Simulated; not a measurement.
## Ru, fcc: geometry optimisation

Theory: DFT, PBE, plane waves (420 eV) with PAW, scalar-relativistic.

k-point mesh 14×14×14, Fermi-Dirac smearing 0.1 eV, no spin polarisation. Cell and atoms relax.

Starting structure:

```xyz
1
Lattice="0.0000 1.8924 1.8924 1.8924 0.0000 1.8924 1.8924 1.8924 0.0000" Properties=species:S:1:pos:R:3 pbc="T T T"
Ru    0.0000    0.0000    0.0000
```

Task: What cell does the relaxation end in?

Result: Fm-3m with a = 3.812 Å; 13.85 Å³ per atom against 13.55 at the start (2.2 %).

Task: How much energy does the relaxation gain?

Result: 6.3 meV per atom.

Cost: the PBE relaxation behind this needed 7.9 s of wall time on one thread (processor not recorded). The program was a development build.
